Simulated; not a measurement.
Molecular dynamics on a 2×2×1 supercell (12 atoms) of PtTe2 (CdI2 type), relaxed with r2SCAN+rVV10. Forces come from r2SCAN in a plane-wave code: Langevin thermostat and barostat (NPT), 300 K, steps of 1.5 fs. Computed, non-magnetic; the trajectory is short and the cell small, so nothing here is a converged average.

```yaml
crystal:
  lattice:
    - [8.0763540983, -1.0e-10, 0.0]
    - [-4.0381770491, 6.9943278191, 0.0]
    - [0.0, 0.0, 5.3109615727]
  atoms:
    - { symbol: Pt, position: [0.0, 0.0, 0.0] }
    - { symbol: Te, position: [0.1666666667, 0.3333333333, 0.2568463256] }
    - { symbol: Te, position: [0.3333333333, 0.1666666667, 0.7431536744] }
    - { symbol: Pt, position: [0.0, 0.5, 0.0] }
    - { symbol: Te, position: [0.1666666667, 0.8333333333, 0.2568463256] }
    - { symbol: Te, position: [0.3333333333, 0.6666666667, 0.7431536744] }
    - { symbol: Pt, position: [0.5, 0.0, 0.0] }
    - { symbol: Te, position: [0.6666666667, 0.3333333333, 0.2568463256] }
    - { symbol: Te, position: [0.8333333333, 0.1666666667, 0.7431536744] }
    - { symbol: Pt, position: [0.5, 0.5, 0.0] }
    - { symbol: Te, position: [0.6666666667, 0.8333333333, 0.2568463256] }
    - { symbol: Te, position: [0.8333333333, 0.6666666667, 0.7431536744] }
kpoints:
  mp_grid: { grid: [3, 3, 4] }
hamiltonian:
  xc: r2scan
scf:
  occupations: { method: fermi_dirac, width: 0.026 }
md:
  ensemble: npt_langevin
  temperature: 300
  timestep: 1.5
  n_steps: 30
  initial_velocities: maxwell_boltzmann
  seed: 4565
```

Command: `dft run input.yaml --threads 4 --pin off --max-ram 3686MiB --backend cpu --events-out ev --progress --plain --runs-dir out`. It ended after 7.6 min on 4 threads of Arm Neoverse V1, with other jobs on the host; peak host memory 2.4 GiB.

```
step  t (fs)  T (K)  free energy F from step 0 (meV/atom)  kinetic energy (meV/atom)  pressure (GPa)  volume (Å³/atom)  largest force (eV/Å)
   0       0    275                                   0.0                       35.5            1.51             25.00                  0.02
   1     1.5    258                                   0.0                       33.3            1.52             25.00                  0.05
   2       3    235                                   0.0                       30.4            1.48             25.02                  0.10
   3     4.5    242                                   0.0                       31.3            1.39             25.04                  0.15
   4       6    222                                   0.0                       28.7            1.23             25.08                  0.21
   5     7.5    250                                   0.1                       32.4            1.06             25.13                  0.26
   6       9    262                                   0.3                       33.9            0.89             25.18                  0.32
   7    10.5    245                                   0.6                       31.7            0.72             25.22                  0.38
   8      12    221                                   1.0                       28.6            0.53             25.27                  0.44
   9    13.5    219                                   1.5                       28.3            0.35             25.32                  0.48
  10      15    213                                   2.1                       27.5            0.18             25.36                  0.53
```

The temperature goes from 275 K to 213 K in 15 fs. The thermostat hasn't had time to restore it. The job's limit cut the run after 10 of 30 steps.

Positions (Å) and forces (eV/Å) at step 10:
```
cell (Å): 8.115 0.000 0.000; -4.058 7.028 0.000; 0.000 0.000 5.337
Pt   0.032  -0.023  -0.006    -0.424   0.313   0.083
Te  -0.006   2.356   1.347    -0.006  -0.152  -0.019
Te   2.023   1.164   3.966     0.110   0.051   0.160
Pt  -2.055   3.523  -0.011     0.287  -0.032   0.059
Te  -2.021   5.838   1.357    -0.060   0.055   0.030
Te   0.014   4.691   3.974    -0.135   0.016   0.085
Pt   4.051  -0.015   0.023     0.125   0.192  -0.232
Te   4.067   2.327   1.361    -0.231   0.134  -0.032
Te   6.077   1.206   3.985     0.084  -0.381   0.036
Pt   2.012   3.519   0.006     0.252   0.001   0.032
Te   2.029   5.886   1.410     0.120  -0.201  -0.367
Te   4.051   4.683   3.958    -0.123   0.004   0.164
```
